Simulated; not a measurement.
A trial cell of SiGeC2, before relaxation:

```cif
data_structure
_symmetry_space_group_name_H-M 'P-4m2'
_symmetry_Int_Tables_number 115
_cell_length_a 3.4899
_cell_length_b 3.4899
_cell_length_c 4.9354
_cell_angle_alpha 90.000
_cell_angle_beta 90.000
_cell_angle_gamma 90.000
_cell_volume 60.11
loop_
_atom_site_label
_atom_site_type_symbol
_atom_site_symmetry_multiplicity
_atom_site_Wyckoff_symbol
_atom_site_fract_x
_atom_site_fract_y
_atom_site_fract_z
_atom_site_occupancy
Si1 Si 1 a 0.00000 0.00000 0.00000 1
Ge1 Ge 1 c 0.50000 0.50000 0.50000 1
C1 C 2 g 0.50000 0.00000 0.75000 1
```

The calculation used an electronic-structure code, DFT PBE, scalar-relativistic, plane waves, PAW. Cutoff 420 eV, Gaussian smearing, Γ-centred meshes. Cell and atoms relax first on a coarse mesh and then on a converged one. In between, the cell is made exact in the group found at 0.06 Å. The steps can't lower the symmetry of their start. No spin polarisation.

A guess keeps its type if space group and coordination stay and the shape of the cell changes little (axis ratios within about 15 %, angles within 6°); the volume may change.

Q: Will the relaxed cell still be of the starting type?

A: It keeps its type. The symmetry stays P-4m2 (No. 115). The volume per atom shrinks by 24.6 %, from 15.0 to 11.3 Å³. The shortest distance goes from 2.14 Å (Ge–C and Si–C) to 1.91 Å (Si–C). The ratio c/a of the conventional cell changes by a factor of 1.00. Counting neighbours within 15 % of an atom's shortest distance, the start has C 4, Ge 4, Si 4 and the end C 4, Ge 4, Si 4.

The last run used an 8×8×6 mesh (in the run's order of axes) for its 4-atom cell and Gaussian smearing of 0.02 eV. Symmetry constrained the relaxation, so the result can be a saddle point.

Wall time of the runs with 4 atoms in the input, where recorded: PBE single point, 2.8 s; PBE cell relaxation (2 runs), 20 to 23 s each. They ran on one thread of Arm Neoverse V1. Launch command: `dft run input.yaml --threads 1 --pin off --max-ram 2560MiB --backend cpu --events-out ev --progress --plain --runs-dir out`. This isn't a like-for-like benchmark. The hosts were shared, and the program was a development build.
